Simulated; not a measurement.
The calculation used an electronic-structure code, DFT PBE, scalar-relativistic, plane waves, PAW. All cells share a 420 eV cutoff and Γ-centred k meshes spaced at most about 0.3 Å⁻¹ (about 0.25 or finer for metals, 2π included). No spin polarisation.

These are static total energies at zero pressure.

Two forms of SnTe3As were relaxed alike.

A.

Space group Pm-3m (No. 221). a = 5.647 Å, b = 5.647 Å, c = 5.647 Å, α = 90.00°, β = 90.00°, γ = 90.00°
| atom | site | symmetry | x | y | z |
| --- | --- | --- | --- | --- | --- |
| Sn | 1b | m-3m | 0.5000 | 0.5000 | 0.5000 |
| Te | 3c | 4/mm.m | 0.0000 | 0.5000 | 0.5000 |
| As | 1a | m-3m | 0.0000 | 0.0000 | 0.0000 |

B.

Space group Pm-3m (No. 221). a = 5.467 Å, b = 5.467 Å, c = 5.467 Å, α = 90.00°, β = 90.00°, γ = 90.00°
```json
{"atom": "Sn", "site": "1a", "symmetry": "m-3m", "x": "0.0000", "y": "0.0000", "z": "0.0000"}
{"atom": "Te", "site": "3c", "symmetry": "4/mm.m", "x": "0.0000", "y": "0.5000", "z": "0.5000"}
{"atom": "As", "site": "1b", "symmetry": "m-3m", "x": "0.5000", "y": "0.5000", "z": "0.5000"}
```

Task: Which placement of the atoms is lower in energy, and by how much?

Result: B is lower, by 0.50 eV/atom. The two share one framework of sites and differ in which element sits where. A has the antiperovskite type, space group Pm-3m (No. 221), 36.0 Å³/atom and no gap on its mesh; B has the antiperovskite type, space group Pm-3m (No. 221), 32.7 Å³/atom and no gap. Counting Sn or Te atoms around As (for each partner element, those within 1.25 times its shortest distance or 1.15 times the sum of covalent radii, where it is the nearest in units of that sum or under 1.3; the shortest distance is added where it is long for a bond), A has As 12 from 4.0 Å and B has As 6. The denser one is the lower, and pressure would at first widen the difference. Even the lower one lies +0.32 eV/atom against the reference forms of the elements (uncorrected), so neither is stable at this level. In A, Sn has 6 Te at 2.82 Å; around Te lie 2 Sn at 2.82 Å, 4 As at 3.99 Å and 8 Te at 3.99 Å; As has 12 Te at 3.99 Å (long contacts). In B, Sn has 12 Te at 3.87 Å; Te has 2 As at 2.73 Å, 4 Sn at 3.87 Å and 8 Te at 3.87 Å; As is surrounded by 6 Te at 2.73 Å. Both come from invented guesses. The lowest form computed isn't among them: it has space group P4mm (No. 99), 35.9 Å³/atom and lies 202 meV/atom below the best shown.

These runs have no spin–orbit coupling, which can matter for Te. In Pm-3m at 36.0 Å³/atom, Pm-3m at 32.7 Å³/atom an odd number of electrons in the primitive cell allows no gap without spin; a larger cell or a magnetic state could open one.
